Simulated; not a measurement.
# perovskite-structured LaTiO3

Computed with an electronic-structure code (plane waves, PAW, 420 eV cutoff): PBE+U (U_eff = 3 eV on Ti 3d), scalar-relativistic, collinear spin, Γ-centred 6×6×6 mesh, 0.05 eV Gaussian smearing; PAW files: the program's generated set soft_2.

```xyz
5
Lattice="3.9944 0.0000 0.0000 0.0000 3.9944 0.0000 0.0000 0.0000 3.9944" Properties=species:S:1:pos:R:3 pbc="T T T"
La    0.0000    0.0000    0.0000
Ti    1.9972    1.9972    1.9972
O     0.0000    1.9972    1.9972
O     1.9972    1.9972    0.0000
O     1.9972    0.0000    1.9972
```

The start was a prototype's sites filled with these elements; the Crystallography Open Database holds the compound in this structure. The ideal cubic cell shuts out tilts of the octahedra, which such structures often take.

Magnetic state: ferromagnetic, site spin moments La 0.10; Ti 0.60 μB.

The electronic state has lower symmetry than the lattice and leaves a non-hydrostatic stress of up to 2.3 GPa in this cell.

Path: Γ–X–M–Γ–R–X | R–M, with Γ = (0.000, 0.000, 0.000), X = (0.000, 0.500, 0.000), M = (0.500, 0.500, 0.000), R = (0.500, 0.500, 0.500) in reciprocal vectors of the calculation's cell.

Task: Is it a metal or an insulator, and if it has a gap, where are the band edges on this path?

Result: A metal: bands cross the Fermi level.

Levels between -5 and 3 eV from the Fermi level at the path's named points:
```tsv
point	spin	below E_F (eV)	above E_F (eV)
Γ	up	-4.75 -4.73 -4.73 -3.60 -3.57 -3.57 -2.21 -0.37 -0.37 -0.25 -0.25	0.60 0.78 0.79 0.79 0.95 0.97 0.97 2.31 2.31 2.49 2.90
Γ	down	-4.77 -4.72 -4.72 -3.60 -3.59 -3.59 -0.17 -0.17	0.15 0.15 0.70 0.78 0.84 0.84 0.85 0.98 1.00 1.00 2.61 2.73 2.73
X	up	-4.05 -4.02 -1.18	0.38 0.40 0.61 0.62 0.75 0.83 0.87 1.32 1.64 2.01 2.10 2.37 2.40
X	down	-4.05 -4.02	0.21 0.45 0.65 0.70 0.73 0.88 0.89 1.61 2.06 2.17 2.26 2.46 2.78
M	up	-4.95 -4.77 -4.74 -3.59 -0.04	0.42 0.43 0.60 0.68 0.71 0.73 0.74 1.57 1.65 2.14
M	down	-4.91 -4.78 -4.72 -3.60	0.48 0.49 0.69 0.71 0.77 0.77 0.78 2.03 2.25 2.25 2.79
R	up	-3.56 -3.54 -3.54	0.29 0.48 0.48 0.70 0.85 0.91 0.92 0.92 1.45 1.45 1.48 2.30 2.30
R	down	-3.59 -3.55 -3.55	0.55 0.55 0.57 0.80 0.93 0.96 0.96 1.52 1.52 1.62 2.93 2.93
```

Open d and f shells can converge to several self-consistent states; this is the one that the run reached. For elements this heavy, spin–orbit coupling would shift levels and gaps; it isn't included here. The order of the orbitals lowers the symmetry, along an axis that is one of several equivalent ones. Site moments are of spin, integrated over atomic spheres. Only parallel moments were tried, so the real magnetic order may be another. The relaxed cell is 6 % larger in volume than the cell of this structure in the Crystallography Open Database (12.05 Å³/atom, 1954).

Timing: a run of the calculation behind this (5 atoms in its input, 2 SCF iterations) needed 60 s of wall time on 4 threads of AMD EPYC (Zen 3), with a peak memory of 1 GiB. Launch command: `dft run input.yaml --threads 4 --pin off --max-ram 8192MiB --backend cpu --events-out ev --progress --plain --runs-dir out`. The host was shared, so the time is rough. The program was a development build.
